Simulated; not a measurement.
## Polymorphs of BeZn4O3

Level of theory: DFT PBE, scalar-relativistic, plane waves, PAW. All cells share a 420 eV cutoff and Γ-centred k meshes spaced at most about 0.3 Å⁻¹ (about 0.25 or finer for metals, 2π included). No spin polarisation.

Energies over the elements count from the elements' standard structures at the same level (O₂ as a molecule), with no fitted energy shifts.

These are static total energies at zero pressure. The comparison covers the computed candidates alone. Kohn–Sham gaps at this level usually fall short of measured ones.

Invented guesses were relaxed alike, and ends that match in structure were merged. ΔE counts from the first row. Coordination counts O atoms around Be and Zn (those within 1.25 times the shortest such distance or 1.15 times the sum of covalent radii, 1.27 where that leaves under three; a plus sign parts nearer from farther groups; the shortest distance is added where it exceeds 1.18 times the sum of covalent radii; a slash parts the counts of unlike sites). The ends were matched against large subsets of the Crystallography Open Database and the Materials Project, so a missing match doesn't prove that a structure is unreported.

| # | reached from | type and space group | atoms | Å³/atom | coordination | ΔE (meV/atom) | gap on mesh (eV) | in databases |
| --- | --- | --- | --- | --- | --- | --- | --- | --- |
| 1 | a cell proposed by chemical analogy | P3m1 (No. 156) | 8 | 11.8 | Be 1+3, Zn 1/3/4/3+3 from 3.5 Å | 0 | 0.00 | no match |
| 2 | a cell proposed by chemical analogy | P-4m2 (No. 115) | 8 | 12.2 | Be 4, Zn 2 | 24 | 0.00 | no match |
| 3 | random cell | R3m (No. 160) | 8 | 15.0 | Be 3, Zn 2/3 | 262 | 0.23 | no match |

The lowest: Space group P3m1 (No. 156), trigonal, a = 3.023 Å, c = 11.928 Å. Be has 1 O at 1.58 Å and 3 O at 1.82 Å; Zn on its first site is surrounded by 3 O at 1.99 Å and 3 Zn at 2.75 Å; Zn on its second site is surrounded by 4 O at 1.93–1.96 Å; around Zn on its third site lie 1 O at 1.97 Å and 3 Zn at 2.62 Å; O on its first site is surrounded by 4 Zn at 1.93–1.99 Å; 3 more sites not described. Its energy over the elements is −1.22 eV/atom. Whether it is stable depends on the other phases of the system, which aren't compared here. An observed structure of this formula, if there is one, may be missing.

```cif
data_structure
_symmetry_space_group_name_H-M 'P3m1'
_symmetry_Int_Tables_number 156
_cell_length_a 3.0229
_cell_length_b 3.0229
_cell_length_c 11.9283
_cell_angle_alpha 90.000
_cell_angle_beta 90.000
_cell_angle_gamma 120.000
_cell_volume 94.39
loop_
_atom_site_label
_atom_site_type_symbol
_atom_site_symmetry_multiplicity
_atom_site_Wyckoff_symbol
_atom_site_fract_x
_atom_site_fract_y
_atom_site_fract_z
_atom_site_occupancy
Be1 Be 1 b 0.33333 0.66667 0.20657 1
Zn1 Zn 1 b 0.33333 0.66667 0.65493 1
Zn2 Zn 1 a 0.00000 0.00000 0.41346 1
Zn3 Zn 1 a 0.00000 0.00000 0.99722 1
Zn4 Zn 1 c 0.66667 0.33333 0.83293 1
O1 O 1 a 0.00000 0.00000 0.57553 1
O2 O 1 b 0.33333 0.66667 0.33912 1
O3 O 1 a 0.00000 0.00000 0.16225 1
```

The second: Space group P-4m2 (No. 115), tetragonal, a = 2.947 Å, c = 11.225 Å. Be has 4 O at 1.71 Å; Zn on its first site has 2 O at 2.01 Å; around Zn on its second site lie 2 O at 1.98 Å; O on a site of symmetry 2mm is surrounded by 2 Be at 1.71 Å and 2 Zn at 2.01 Å; 1 more site not described. Counting O atoms around Be and Zn, the first has Be 1+3, Zn 1/3/4/3+3 from 3.5 Å and the second has Be 4, Zn 2. Cells relaxed within their symmetry can be saddle points.

```xyz
8
Lattice="2.9472 0.0000 0.0000 0.0000 2.9472 0.0000 0.0000 0.0000 11.2247" Properties=species:S:1:pos:R:3 pbc="T T T"
Be    0.0000    0.0000    0.0000
Zn    1.4736    1.4736    2.2314
Zn    1.4736    1.4736    8.9933
Zn    0.0000    1.4736    4.2935
Zn    1.4736    0.0000    6.9312
O     1.4736    0.0000   10.3591
O     0.0000    1.4736    0.8656
O     0.0000    0.0000    5.6124
```

Some structure types and database cells were kept out of the candidates from the start, so a known form may be missing.
